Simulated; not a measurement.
Method: DFT PBE, scalar-relativistic, plane waves, PAW. Cutoff 420 eV, Γ-centred meshes of about 0.25 Å⁻¹ or finer for metals and 0.3 Å⁻¹ for insulators (2π included), Gaussian smearing. No spin polarisation.

These are static total energies at zero pressure.

Two forms of Y2Se were relaxed alike.

A.

```yaml
crystal:
  lattice:
    - [1.94897, 1.12524, 6.39462]
    - [-1.94897, 1.12524, 6.39462]
    - [0.00000, -2.25047, 6.39462]
  atoms:
    - { symbol: Y, position: [0.75705, 0.75705, 0.75705] }
    - { symbol: Y, position: [0.24295, 0.24295, 0.24295] }
    - { symbol: Se, position: [0.00000, 0.00000, 0.00000] }
```

B.

```yaml
crystal:
  lattice:
    - [-2.09584, 2.09584, 8.28739]
    - [2.09584, -2.09584, 8.28739]
    - [2.09584, 2.09584, -8.28739]
  atoms:
    - { symbol: Y, position: [0.50000, 0.00000, 0.50000] }
    - { symbol: Y, position: [0.00000, 0.50000, 0.50000] }
    - { symbol: Y, position: [0.31814, 0.31814, 0.00000] }
    - { symbol: Y, position: [0.68186, 0.68186, 0.00000] }
    - { symbol: Se, position: [0.13687, 0.13687, 0.00000] }
    - { symbol: Se, position: [0.86313, 0.86313, 0.00000] }
```

Problem. Which would you expect to be lower, and how large is the difference?

Solution. A is lower, by 184 meV/atom. A has the anti-cadmium chloride type, space group R-3m (No. 166), 28.0 Å³/atom and no gap on its mesh; B has space group I4/mmm (No. 139), 24.3 Å³/atom and no gap. Counting Se atoms around Y (those within 1.25 times the shortest such distance or 1.15 times the sum of covalent radii; a slash parts the counts of unlike sites), A has Y 3 and B has Y 4/5. The lower one is the more open, so pressure narrows the difference. In A, around Y lie 3 Se at 2.84 Å, 9 Y at 3.69–3.90 Å and 3 Y at 4.13 Å; Se has 6 Y at 2.84 Å. In B, Y on a site of symmetry mmm is surrounded by 4 Y at 2.96 Å, 4 Se at 3.09 Å and 4 Y at 3.67 Å; Y on a site of symmetry 4mm is surrounded by 5 Se at 3.00–3.06 Å and 8 Y at 3.67–3.73 Å; Se has 9 Y at 3.00–3.09 Å. Both come from trial cells of a structure search.

With atoms moved at random, A came back. B had no clear such test and can be a saddle point.

Wall times, where recorded: PBE cell relaxation (2 runs, 3 to 6 atoms), 2.5 to 2.7 min each on one thread; PBE phonon run, 17 min on 3 threads. They ran on Arm Neoverse V1. Launch command of the longest: `dft run input.yaml --threads 3 --pin off --max-ram 7680MiB --backend cpu --events-out ev --progress --plain --runs-dir out`. Each time covers all that its run computed. The hosts were shared, so the times are rough. The program was a development build.
